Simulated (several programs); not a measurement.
**What each method gives for CsBr (honeycomb monolayer)**

A free-standing honeycomb monolayer of CsBr, relaxed with r2SCAN in the unnamed code, was computed with several methods. The sheet's in-plane cell has a = 5.997 Å, b = 5.997 Å (γ = 120.0°), and its outermost atoms lie 0.00 Å apart along the normal. Around Cs lie 3 Br at 3.46 Å; around Br lie 3 Cs at 3.46 Å. Spin-unpolarised throughout. Whether this structure exists isn't addressed.

```
Cs Br
1.0
     5.99702    0.00000    0.00000
    -2.99851    5.19357    0.00000
     0.00000    0.00000   24.60000
Cs Br
1 1
Cartesian
  0.0000 3.4624 8.2016
  2.9985 1.7312 8.1984
```
Two periodic directions, a and b.

Gaps and times are for a single point on this cell. Times are rough, from shared hosts (AMD EPYC 7R13 Processor; Arm Neoverse V1; NVIDIA H100 80GB HBM3). PM6 (MOPAC), PM7 (MOPAC), GFN2-xTB (tblite) treat a cluster of cells at its zone centre, which samples few k points: where these miss a band edge, the gap comes out too large for that reason alone. Gaps from k meshes are read at a limited set of points (mesh, symmetry points, PBE's band edges), so each method's own least gap may be somewhat smaller. Force fields have no electrons; where one was fitted to this phase, its volume and modulus reflect the fit. xTB and the PM methods were fitted mostly to molecules, and can miss a solid's gap by electronvolts. Minimal bases can be far off for gaps. Times of the plane-wave ladder aren't listed, since it ran on unlike processors and cards. GLLB-SC's gap includes the derivative discontinuity. d marks a direct gap, i an indirect one (no mark: not told apart).

```
                              method              kind  gap (eV)  atoms computed  processor time
                         PM7 (MOPAC)    semi-empirical     11.16         cluster               –
                         PM6 (MOPAC)    semi-empirical      9.99         cluster               –
                 ffield.eim (LAMMPS)       force field         –               2               –
                   GFN2-xTB (tblite)     tight binding      5.64         cluster               –
light PBE (260 eV and a coarse mesh)  light plane-wave    4.12 i               2           3.9 s
                                 LDA         semilocal    4.12 i               2               –
                             PBE+SOC         semilocal    4.00 i               2               –
                                 PBE         semilocal    4.11 i               2               –
              PBE/single zeta (GPAW)       small basis    3.87 d               2               –
                              r2SCAN         semilocal    4.89 i               2               –
                             r2SCANh            hybrid    5.45 i               2               –
                        Hartree-Fock    exact exchange    9.54 i               2               –
                               HSE06            hybrid    5.12 i               2               –
                                PBE0            hybrid    5.81 i               2               –
                           HSE06+SOC            hybrid    5.01 i               2               –
                      GLLB-SC (GPAW)   model potential      9.78               2               –
```

Against HSE06 (5.12 eV) and with closed or daggered gaps left aside, the nearest gap at the points sampled is that of HSE06+SOC (-0.11 eV) and the farthest that of PM7 (MOPAC) (+6.04 eV). HSE06 is only a yardstick of convenience: for gaps this wide it usually falls short of measured ones, so a larger value can be the better one.

Runs without a result: GFN1-xTB (tblite) (single point), ffield.eim (LAMMPS) (relaxation).

Only the rows marked +SOC include spin-orbit coupling.
